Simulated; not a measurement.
input.yaml

```yaml
crystal:
  lattice:
    - [0.0, 2.7568679561, 2.7568679561]
    - [2.7568679561, 0.0, 2.7568679561]
    - [2.7568679561, 2.7568679561, 0.0]
  atoms:
    - { symbol: Na, position: [0.0, 0.0, 0.0] }
hamiltonian:
  xc: blyp
  pseudopotentials:
    kind: paw
    paw:
      Na: "pseudopotentials/Na.paw"
basis:
  ecutwfc: 420
  fft_grid_basis: typed
kpoints:
  mp_grid: { grid: [12, 12, 12], shift: [0, 0, 0] }
magnetization:
  spin_polarized: false
scf:
  occupations: { method: fermi_dirac, width: 0.1 }
  lower_state_search: "off"
output:
  stress: true
```

Output

```
Engine: dft, aarch64-unknown-linux-gnu
Pseudopotentials: kind: paw
Pseudopotential: Na, paw, valence charge 9, recommended cutoff 420 eV (normal) 
Functional definition: BLYP
  parameter beta = 0.0042
  parameter a = 0.04918
  parameter b = 0.132
  parameter c = 0.2533
  parameter d = 0.349
  exchange = b88_x(beta = beta)
  correlation = lyp_c(a = a, b = b, c = c, d = d)
Crystal: 1 atoms, lattice volume = 41.906 Å³
Basis set: ecut = 420 eV, 869 PW (Γ), exchange–correlation on 54×54×54 points (8 copies of the dense FFT grid, shifted against one another)
Bands: 9, of which v1, the nominal top of the filled ones, is band 5 counted from 1 (4 counted from 0)
Symmetry: 48 space group operations
Space group: Fm-3m (ITA 225), of the structure as read, at distance tolerance 3.5e-5 Å
k-points: 72 of 1728
Non-local potential: Na, projectors of the file, l = 0: 3, l = 1: 2, l = 2: 1
PAW form: soft (Blöchl's): semilocal exchange-correlation on the pseudo side does not see the compensation charge
PAW frozen core: Na, regenerated for the run's functional, and the local potential with it (the file was generated under x = pbe(κ = 0.804, μ = 0.2195149727645171), c = pbe(β = 0.06672455060314922))
PAW one-centre angular grid: Na, 110 points (default); XC on 96 Gauss nodes
Initial density: superposition of atomic densities (neutral atoms: chi_scale 0, normalization atom), corrected by the library's trained network
Initial wavefunctions: pseudopotential atomic-orbital guess
Functional: x = b88, c = lyp
SCF iter   1: F=—  HF=-1489.359258 eV  |F-HF|=—  |Δ(HF+E_count)|=         —  Δρ=1.00e-3  dr2=4.87e-4  ethr=1.77e-3  ⟨swp⟩=5.0  Hψ=4217  notcnv=0
SCF iter   2: F=—  HF=-1489.359426 eV  |F-HF|=—  |Δ(HF+E_count)|=   1.69e-4  Δρ=7.18e-4  dr2=2.82e-4  ethr=5.41e-6  ⟨swp⟩=1.7  Hψ=1330  notcnv=0
SCF iter   3: F=—  HF=-1489.359882 eV  |F-HF|=—  |Δ(HF+E_count)|=   4.56e-4  Δρ=2.06e-4  dr2=2.82e-5  ethr=3.14e-6  ⟨swp⟩=1.8  Hψ=705  notcnv=0
SCF iter   4: F=—  HF=-1489.359931 eV  |F-HF|=—  |Δ(HF+E_count)|=   4.85e-5  Δρ=6.32e-5  dr2=1.08e-6  ethr=3.13e-7  ⟨swp⟩=2.0  Hψ=927  notcnv=0
iter 5 did not close the SCF: its close was put off for the readings that it lacked (scf_convergence_deferred on its scf_iter line)
SCF iter   5: F=-1489.359937 eV  HF=-1489.359936 eV  |F-HF|=3.80e-7  |Δ(HF+E_count)|=   5.90e-6  Δρ=1.49e-5  dr2=9.88e-8  ethr=1.20e-8  ⟨swp⟩=2.2  Hψ=993  notcnv=0
SCF iter   6: F=-1489.359937 eV  HF=-1489.359937 eV  |F-HF|=3.12e-9  |Δ(HF+E_count)|=   5.71e-7  Δρ=4.10e-6  dr2=3.38e-9  ethr=1.10e-9  ⟨swp⟩=2.9  Hψ=2398  notcnv=0
SCF 1 converged in 6 iterations: F = -1489.359937 eV  dr2 = 3.38e-9
SCF converged after 6 iterations
Free energy (F): -1489.359937 eV
Harris-Foulkes:  -1489.359937 eV  (|F-HF|=3.12e-9)
Internal energy: -1489.344195 eV  (E = F + TS)
E sigma→0 (E₀):  -1489.352066 eV
Entropy (-TS):   -0.015742 eV (-15.742 meV/atom)
Fermi energy:    1.639460 eV
--- Per-component energies (eV) ---
  E_band       = -245.382290
  E_kinetic    = 119.732424
  E_local      = -1476.274510  (includes V_loc(G=0)·N_el)
  E_nonlocal   = 113.254872
  E_hartree    = 543.160282
  E_xc         = -37.575104
  E_vxc        = -48.353123  (∫ρ·V_xc dr)
  E_paw        = -266.705613  (= ΣΔE_a)
  E_vpaw       = -40.060854  (= ΣTr[D̂ρ^β])
  E_aug_tail   = -0.000022  (compensation charges beyond the density's cutoff)
  E_ewald      = -484.939028
  E_core_change = 0.002503  (= ΣΔE_core)
  E_smearing   = -0.015742  (= −TS)
  E_closure    = -0.000000  (closes the sum)
  Σ components = -1489.359937   (vs F -1489.359937, Δ=0.00e0)
--- Stress (GPa, compression-positive) ---
       -0.648706       0.000000      -0.000000
       -0.000000      -0.648706       0.000000
       -0.000000      -0.000000      -0.648706
  P = ⅓ Tr σ = -0.6487 GPa (-6.487 kbar)
```

The BLYP equation of state behind this took 0.85 s of wall time on 2 threads (processor not recorded). The program was a development build.
